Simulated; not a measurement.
A relaxed cell of Ti5AlN6 is given with its symmetry left out. The cell was found from a structure generator's guess, not taken from experiment.

These are results of DFT PBE, scalar-relativistic, plane waves, PAW, not measurements. Cutoff 420 eV, Γ-centred mesh, Gaussian smearing, no spin polarisation.

```
Ti Al N
1.0
     2.98035    0.00000    0.00000
    -1.49017    2.58106    0.00000
     0.00000    0.00000   14.69358
Ti Al N
5 1 6
Direct
  0.00000 0.00000 0.00000
  0.66667 0.33333 0.16877
  0.33333 0.66667 0.33218
  0.66667 0.33333 0.66782
  0.33333 0.66667 0.83123
  0.00000 0.00000 0.50000
  0.33333 0.66667 0.08369
  0.00000 0.00000 0.25186
  0.66667 0.33333 0.42268
  0.33333 0.66667 0.57732
  0.00000 0.00000 0.74814
  0.66667 0.33333 0.91631
```

Formation energies are uncorrected and refer to the elements' standard structures at the same level (N₂ as a molecule).

Question: Find its symmetry and describe it.

Answer: P-3m1 (No. 164), with Ti and Al ordered on rock salt sites. Conventional cell: a = 2.980 Å, c = 14.694 Å. Around Ti on a site of symmetry -3m lie 6 N at 2.11 Å; Ti on a site of symmetry 3m is surrounded by 6 N at 2.11–2.13 Å; Al has 6 N at 2.06 Å, 6 Al at 2.98 Å and 6 Ti at 3.01 Å; N on its first site has 6 Ti at 2.11–2.13 Å; 3 more sites not described.

Question: How far does it lie from the elements in energy?

Answer: −1.60 eV/atom. It lies below the elements, which doesn't yet make it stable against other compounds or structures.

Question: Is it a metal?

Answer: Yes, bands cross the Fermi level on the 12×12×4 mesh.

The last run used a 12×12×4 mesh (in the run's order of axes) for its 12-atom cell and Gaussian smearing of 0.10 eV. Symmetry constrained the relaxation, so the result can be a saddle point.

Wall times with 12 atoms in the input, where recorded: PBE single point, 43 s; PBE cell relaxation (3 runs), 24 s to 4.8 min each. They ran on one thread of Intel Xeon at 2.5 GHz (Skylake/Cascade Lake). Launch command: `dft run input.yaml --threads 1 --pin off --max-ram 2560MiB --backend cpu --events-out ev --progress --plain --runs-dir out`. This isn't a like-for-like benchmark. The hosts were shared with other jobs. The program was a development build.
